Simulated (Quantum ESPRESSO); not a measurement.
# MgO (Periclase): modes at Γ and the response to a field, part 3 of 5

Which modes does MgO (Periclase) have at the zone centre?

Quantum ESPRESSO 7.5; DFT PBE, scalar-relativistic, plane waves, PseudoDojo norm-conserving pseudopotentials.

So far. Step 5 (Zone-centre response): The acoustic modes at Γ come out as far as 58.7 cm⁻¹ from zero, where they should vanish, a sizeable error of basis and grid; the Born charges miss their sum rule by 5.9e-4 e, which is good. Step 6 (Zone-centre analysis): The rule also moves an optical mode by 3.3 cm⁻¹.

The database entry behind the starting cell differs from later determinations by our own check (about 0.1 % long), so it need not match the best structure at ambient conditions.

## (7) A frozen mode

The atoms are moved along one mode, by 0.015 Å at most in any Cartesian component, and the restoring forces give its frequency without the response code: a check of the response kernel of this functional.

The input, frozen.in:

```
&control
   calculation = 'scf'
   prefix = 'x'
   outdir = './tmp'
   pseudo_dir = './pseudo'
   tprnfor = .true.
/
&system
   ibrav = 2
   celldm(1) = 8.03698857
   nat = 2
   ntyp = 2
   ecutwfc = 92.0
   occupations = 'fixed'
   nbnd = 10
/
&electrons
   conv_thr = 1.0d-11
   mixing_beta = 0.7
   electron_maxstep = 100
/
ATOMIC_SPECIES
 Mg     24.3050  Mg.upf
 O      15.9990  O.upf
ATOMIC_POSITIONS crystal
 Mg     0.002321339  -0.002321339   0.002321339
 O      0.496473071   0.503526929   0.496473071
K_POINTS automatic
 12 12 12 0 0 0
```

Launch:

```console
$ OMP_NUM_THREADS=1 mpirun -n 4 pw.x -nk 4 -in frozen.in > frozen.out
```

Output:

```text
[banner, memory and clock lines left out]
Program PWSCF v.7.5

     G-vector sticks info

     bravais-lattice index     =            2
     lattice parameter (alat)  =       8.0370  a.u.
     unit-cell volume          =     129.7837 (a.u.)^3
     number of atoms/cell      =            2
     number of atomic types    =            2
     number of electrons       =        16.00
     number of Kohn-Sham states=           10
     kinetic-energy cutoff     =      92.0000  Ry
     charge density cutoff     =     368.0000  Ry
     scf convergence threshold =      1.0E-11
     mixing beta               =       0.7000
     number of iterations used =            8  plain     mixing
     Exchange-correlation= PBE
                           (   1   4   3   4   0   0   0)

     celldm(1)=   8.036989  celldm(2)=   0.000000  celldm(3)=   0.000000
     celldm(4)=   0.000000  celldm(5)=   0.000000  celldm(6)=   0.000000

     crystal axes: (cart. coord. in units of alat)
               a(1) = (  -0.500000   0.000000   0.500000 )
               a(2) = (   0.000000   0.500000   0.500000 )
               a(3) = (  -0.500000   0.500000   0.000000 )

     reciprocal axes: (cart. coord. in units 2 pi/alat)
               b(1) = ( -1.000000 -1.000000  1.000000 )
               b(2) = (  1.000000  1.000000  1.000000 )
               b(3) = ( -1.000000  1.000000 -1.000000 )

     PseudoPot. # 1 for Mg read from file:
     ./pseudo/Mg.upf
     Pseudo is Norm-conserving, Zval = 10.0
     Using radial grid of 1510 points,  4 beta functions with:
                l(1) =   0
                l(2) =   0
                l(3) =   1
                l(4) =   1

     PseudoPot. # 2 for O  read from file:
     ./pseudo/O.upf
     Pseudo is Norm-conserving + core correction, Zval =  6.0
     Using radial grid of  936 points,  5 beta functions with:
                l(1) =   0
                l(2) =   0
                l(3) =   1
                l(4) =   1
                l(5) =   2

     atomic species   valence    mass     pseudopotential
     Mg               10.00    24.30500     Mg( 1.00)
     O                 6.00    15.99900     O ( 1.00)

      8 Sym. Ops. (no inversion) found

   Cartesian axes

     site n.     atom                  positions (alat units)
         1        Mg     tau(   1) = (  -0.0023213   0.0000000   0.0000000  )
         2        O      tau(   2) = (  -0.4964731   0.5000000   0.5000000  )

     number of k points=   163

     Number of k-points >= 100: set verbosity='high' to print them.

     Dense  grid:    15473 G-vectors     FFT dimensions: (  36,  36,  36)

     Initial potential from superposition of free atoms

     starting charge      15.9992, renormalised to      16.0000
     Starting wfcs are    9 randomized atomic wfcs +    1 random wfcs

     per-process dynamical memory:    26.9 Mb

     Self-consistent Calculation

     iteration #  1     ecut=    92.00 Ry     beta= 0.70
     Davidson diagonalization with overlap
     ethr =  1.00E-02,  avg # of iterations =  4.0

     total energy              =    -151.93132449 Ry
     estimated scf accuracy    <       0.39477714 Ry

     iteration #  2     ecut=    92.00 Ry     beta= 0.70
     Davidson diagonalization with overlap
     ethr =  2.47E-03,  avg # of iterations =  2.2

     total energy              =    -152.03753775 Ry
     estimated scf accuracy    <       0.34974674 Ry

     iteration #  3     ecut=    92.00 Ry     beta= 0.70
     Davidson diagonalization with overlap
     ethr =  2.19E-03,  avg # of iterations =  2.1

     total energy              =    -152.10224094 Ry
     estimated scf accuracy    <       0.00155718 Ry

     iteration #  4     ecut=    92.00 Ry     beta= 0.70
     Davidson diagonalization with overlap
     ethr =  9.73E-06,  avg # of iterations =  3.3

     total energy              =    -152.10247253 Ry
     estimated scf accuracy    <       0.00048349 Ry

     iteration #  5     ecut=    92.00 Ry     beta= 0.70
     Davidson diagonalization with overlap
     ethr =  3.02E-06,  avg # of iterations =  2.1

     total energy              =    -152.10252646 Ry
     estimated scf accuracy    <       0.00001112 Ry

     iteration #  6     ecut=    92.00 Ry     beta= 0.70
     Davidson diagonalization with overlap
     ethr =  6.95E-08,  avg # of iterations =  2.1

     total energy              =    -152.10253073 Ry
     estimated scf accuracy    <       0.00000199 Ry

     iteration #  7     ecut=    92.00 Ry     beta= 0.70
     Davidson diagonalization with overlap
     ethr =  1.24E-08,  avg # of iterations =  1.1

     total energy              =    -152.10253065 Ry
     estimated scf accuracy    <       0.00000046 Ry

     iteration #  8     ecut=    92.00 Ry     beta= 0.70
     Davidson diagonalization with overlap
     ethr =  2.87E-09,  avg # of iterations =  2.0

     total energy              =    -152.10253072 Ry
     estimated scf accuracy    <          5.6E-09 Ry

     iteration #  9     ecut=    92.00 Ry     beta= 0.70
     Davidson diagonalization with overlap
     ethr =  3.51E-11,  avg # of iterations =  2.0

     total energy              =    -152.10253072 Ry
     estimated scf accuracy    <          4.0E-10 Ry

     iteration # 10     ecut=    92.00 Ry     beta= 0.70
     Davidson diagonalization with overlap
     ethr =  2.48E-12,  avg # of iterations =  2.0

     total energy              =    -152.10253072 Ry
     estimated scf accuracy    <          1.1E-11 Ry

     iteration # 11     ecut=    92.00 Ry     beta= 0.70
     Davidson diagonalization with overlap
     ethr =  1.00E-13,  avg # of iterations =  1.9

     total energy              =    -152.10253072 Ry
     estimated scf accuracy    <          1.5E-11 Ry

     iteration # 12     ecut=    92.00 Ry     beta= 0.70
     Davidson diagonalization with overlap
     ethr =  1.00E-13,  avg # of iterations =  2.0

     End of self-consistent calculation

     Number of k-points >= 100: set verbosity='high' to print the bands.

     highest occupied, lowest unoccupied level (ev):     7.7022   12.1907

!    total energy              =    -152.10253072 Ry
     estimated scf accuracy    <          2.4E-13 Ry

     The total energy is the sum of the following terms:
     one-electron contribution =     -75.77653016 Ry
     hartree contribution      =      41.99033111 Ry
     xc contribution           =     -24.46590712 Ry
     ewald contribution        =     -93.85042455 Ry

     convergence has been achieved in  12 iterations

     Forces acting on atoms (cartesian axes, Ry/au):

     atom    1 type  1   force =     0.00471786    0.00000000    0.00000000
     atom    2 type  2   force =    -0.00471786    0.00000000    0.00000000

     Total force =     0.006672     Total SCF correction =     0.000000

     XML data file, charge density, pseudopotentials, collected wavefunctions
```

The job ended after 10 s (4 MPI ranks of Intel Xeon Platinum 8488C (Sapphire Rapids), shared host; 40 s of CPU time).

Numbers from this step:

```yaml
gap_on_the_k_mesh: 4.488 eV
frequency_from_the_forces: 370.8 cm⁻¹
frequency_from_linear_response: 366.3 cm⁻¹
```

The forces give 370.8 cm⁻¹ against 366.3 cm⁻¹ from linear response after the sum rule and 369.6 cm⁻¹ before it; forces and raw response share the error of the grid, so this doesn't settle which value is nearer the converged one.

## (8) Modes along a direction of q (1 0 0)

A longitudinal polar mode sets up a macroscopic field that stiffens it; the term hangs on the direction from which q goes to zero.

The input, dynmat.in:

```
&input
   fildyn = 'g.dyn'
   asr = 'simple'
   fileig = 'dynmat.eig'
   q(1) = 1.0
   q(2) = 0.0
   q(3) = 0.0
/
```

Launch:

```console
$ dynmat.x -in dynmat.in > dynmat.out
```

Output:

```text
[banner, memory and clock lines left out]
Program DYNMAT v.7.5

     Reading Dynamical Matrix from file g.dyn
     ...Force constants read
     ...epsilon and Z* read

     Polarizability (A^3 units)
     multiply by 0.573776 for Clausius-Mossotti correction
         3.410592   -0.000000   -0.000000
        -0.000000    3.410592    0.000000
        -0.000000    0.000000    3.410592

     IR activities are in (D/A)^2/amu units

# mode   [cm-1]    [THz]      IR
    1     -0.00   -0.0000    0.0000
    2     -0.00   -0.0000    0.0000
    3     -0.00   -0.0000    0.0000
    4    366.29   10.9811    9.5751
    5    366.29   10.9811    9.5751
    6    680.49   20.4007    9.5751
```

It took 0.62 s on 1 thread.

This step gave:

| Item | Value |
| --- | --- |
| highest mode moved by the LO-TO term | 680.5 cm⁻¹ |

Zone-centre frequencies as printed; negative means imaginary. Modes:

```csv
mode,frequency (cm⁻¹)
1,0
2,0
3,0
4,366.3
5,366.3
6,680.5
```

The field moves one mode, from 366 to 680 cm⁻¹; the others stay.

## (9) Self-consistent run for the response, volume × 0.94

Bonds stiffen under compression, so frequencies follow the volume; the atoms are not relaxed anew.

The input, scf.in:

```
&control
   calculation = 'scf'
   prefix = 'x'
   outdir = './tmp'
   pseudo_dir = './pseudo'
   tprnfor = .true.
   tstress = .true.
/
&system
   ibrav = 2
   celldm(1) = 7.87292236
   nat = 2
   ntyp = 2
   ecutwfc = 92.0
   occupations = 'fixed'
   nbnd = 10
/
&electrons
   conv_thr = 1.0d-12
   mixing_beta = 0.7
   electron_maxstep = 100
/
ATOMIC_SPECIES
 Mg     24.3050  Mg.upf
 O      15.9990  O.upf
ATOMIC_POSITIONS crystal
 Mg     0.000000000   0.000000000   0.000000000
 O      0.500000000   0.500000000   0.500000000
K_POINTS automatic
 12 12 12 0 0 0
```

Launch:

```console
$ OMP_NUM_THREADS=1 mpirun -n 4 pw.x -nk 4 -in scf.in > scf.out
```

Output:

```text
[banners, grids, parts of the stress and lines that vanish by symmetry left out]
[banner, memory and clock lines left out]
Program PWSCF v.7.5

[...]
kinetic-energy cutoff     =      92.0000  Ry
     charge density cutoff     =     368.0000  Ry
     scf convergence threshold =      1.0E-12
[...]
Exchange-correlation= PBE
                           (   1   4   3   4   0   0   0)
[...]
48 Sym. Ops., with inversion, found
[...]
number of k points=    72
[...]
End of self-consistent calculation
[...]
highest occupied, lowest unoccupied level (ev):     8.4647   13.5611
!    total energy              =    -152.10000708 Ry
[...]
convergence has been achieved in  13 iterations
[...]
atom    1 type  1   force =     0.00000000    0.00000000    0.00000000
     atom    2 type  2   force =     0.00000000    0.00000000    0.00000000
     Total force =     0.000000     Total SCF correction =     0.000000
[...]
total   stress  (Ry/bohr**3)                   (kbar)     P=      104.54
[...]
XML data file, charge density, pseudopotentials, collected wavefunctions
```

Wall time 6.9 s (4 MPI ranks); 26 s of CPU time.

Read from the output:

```yaml
volume_per_atom: 9.039 Å³
pressure: 10.45 GPa
gap_on_the_k_mesh: 5.096 eV
```

(Continued in part 4 of 5.)

[Host names and launcher messages were left out of these logs when they were recorded.]

[Logs are printed without paths, hosts, clocks, repeated set-up lines and the standing remarks that a program may print on its own settings, such as how far it seeks lower states.]

[Hosts, paths, dates, database ids (printed as entryN), source tags and the programs' standing remarks are cut or masked in the printed files.]
